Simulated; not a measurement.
# Cr, fcc: geometry optimisation

The calculation used an electronic-structure code, DFT, PBE, plane waves (420 eV) with PAW, scalar-relativistic.

k-point mesh 12×12×9, Fermi-Dirac smearing 0.05 eV, starting moments 1.50, -1.50 μB. Cell and atoms relax.

Starting structure:

```
Cr
1.0
     2.56926    0.00000    0.00000
     0.00000    2.56926    0.00000
     0.00000    0.00000    3.63349
Cr
2
Direct
  0.00000 0.00000 0.00000
  0.50000 0.50000 0.50000
```

Question: What cell does the relaxation end in?

Answer: Im-3m (spin ignored) with a = 2.865 Å; 11.76 Å³ per atom against 11.99 at the start (-1.9 %).

The cell has left the fcc structure type; it ends in Im-3m.

Question: How much energy does the relaxation gain?

Answer: 402.3 meV per atom.

Question: Which magnetic state does it end in?

Answer: antiferromagnetic, largest moment 1.00 μB in the atomic sphere; moments 1.00, -1.00 μB.

The PBE relaxation behind this (2 atoms in its input) took 4.9 min on one thread of Intel Xeon Platinum 8259CL (Skylake/Cascade Lake). The host was shared, and the program was a development build.
